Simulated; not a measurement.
**A strain series on ZnO (zincblende): biaxial in x and y, z held**

ZnO built on the zincblende prototype, relaxed with r2SCAN in a PAW code, then strained (biaxial in x and y, z held; changes of length per length, axes as in the cell below) with the atoms relaxed again within the symmetry that is left. Space group F-43m (No. 216), cubic; conventional cell a = 4.553 Å, 11.80 Å³ an atom. Zn is surrounded by 4 O at 1.97 Å; O is surrounded by 4 Zn at 1.97 Å. Simulation only: spin-unpolarised, and no claim that this is the phase found in nature.

```
CELL_PARAMETERS angstrom
0.00000 2.27639 2.27639
2.27639 0.00000 2.27639
2.27639 2.27639 0.00000
ATOMIC_POSITIONS crystal
Zn 0.00000 0.00000 0.00000
O 0.25000 0.25000 0.25000
```

Gaps are the least over each mesh (PBE 10×10×10, r2SCAN 10×10×10, HSE06 6×6×6 when unstrained) and the special points, which keep their unstrained names; stress is the change from the unstrained cell, compression positive.

| strain (%) | gap, PBE (eV) | gap, r2SCAN (eV) | gap, HSE06 (eV) | edges, HSE06 | in-plane stress, r2SCAN (GPa) | energy rise, r2SCAN (meV/atom) |
| --- | --- | --- | --- | --- | --- | --- |
| -5.23 | 0.791 | 1.231 | 2.579 | Γ | +20.50 | 70.7 |
| -5.01 | 0.787 | 1.227 | 2.572 | Γ | +19.45 | 64.5 |
| 0.0 | 0.698 | 1.129 | 2.406 | Γ | 0.00 | 0.0 |
| +4.61 | 0.503 | 0.928 | 2.137 | Γ | -11.92 | 44.5 |
| +5.91 | 0.451 | 0.875 | 2.063 | Γ | -14.49 | 71.2 |
| +5.93 | 0.450 | 0.874 | 2.062 | Γ | -14.53 | 71.6 |

Q: Estimate the row for a strain of +0.45 %.

A:

| strain (%) | gap, PBE (eV) | gap, r2SCAN (eV) | gap, HSE06 (eV) | edges, HSE06 | in-plane stress, r2SCAN (GPa) | energy rise, r2SCAN (meV/atom) |
| --- | --- | --- | --- | --- | --- | --- |
| +0.45 | 0.678 | 1.108 | 2.379 | Γ | -1.38 | 0.5 |

Between zero and the nearest strains the slope of the HSE06 gap against strain is -0.033 eV per percent for negative and -0.061 for positive strain.

The meshes of the hybrids are coarse, so their gaps aren't converged to the digits shown.

Wall-clock times with 2 atoms in the input: PBE single point (7 runs), 1 to 2.7 s each; r2SCAN single point (7 runs), 2.3 to 6.3 s each; HSE06 single point (7 runs), 13 to 66 s each. They ran on 2 to 4 threads of Arm Neoverse V1 (where recorded). Launch command of the longest: `dft run input.yaml --threads 4 --pin off --max-ram 3686MiB --backend cpu --events-out ev --progress --plain --runs-dir out`. This isn't a like-for-like benchmark. Some hosts were shared with other jobs. The program was a development build.
